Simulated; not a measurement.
Base run

Input (lattice in Å, positions in fractions of it; a bare `kind: paw` takes the build's default datasets)
```yaml
crystal:
  lattice:
    - [0.0, 2.3, 2.3]
    - [2.3, 0.0, 2.3]
    - [2.3, 2.3, 0.0]
  atoms:
    - { symbol: Zr, position: [0.0075306557, 0.0075306557, 0.0075306557] }
    - { symbol: "N", position: [0.5, 0.5, 0.5] }
kpoints:
  mp_grid: { grid: [4, 4, 4] }
hamiltonian:
  xc: hse06
  pseudopotentials: { kind: paw }
scf:
  occupations: { method: fermi_dirac, width: 0.1 }
output:
  forces: true
  stress: true
  eigenvalues: true
```

Computed with HSE06, plane waves, PAW datasets (generated soft set 1) (development build).

The cutoff used is 420 eV.

The stress includes the program's correction for the finite plane-wave basis.

It gives a pressure of -5.76 GPa and an rms force of 0.611 eV/Å.

Problem. What changes with an exchange cutoff ratio of 1?

Solution. The pressure goes up by 0.02 GPa, the forces move by 0.0 meV/Å (rms), and the free energy changes by +5.51 meV/atom.

Problem. What changes with an exchange cutoff ratio of 2?

Solution. The pressure is unchanged to within 0.01 GPa, the forces move by 0.0 meV/Å (rms), and the free energy changes by +0.08 meV/atom.

Problem. What changes with the regularized exchange singularity in place of the Wigner–Seitz cut?

Solution. The pressure decreases by 0.06 GPa, the forces move by 0.7 meV/Å (rms), and the free energy changes by -1.43 meV/atom.

The k-mesh is coarse, so these values belong to this mesh and can lie far from the converged ones.
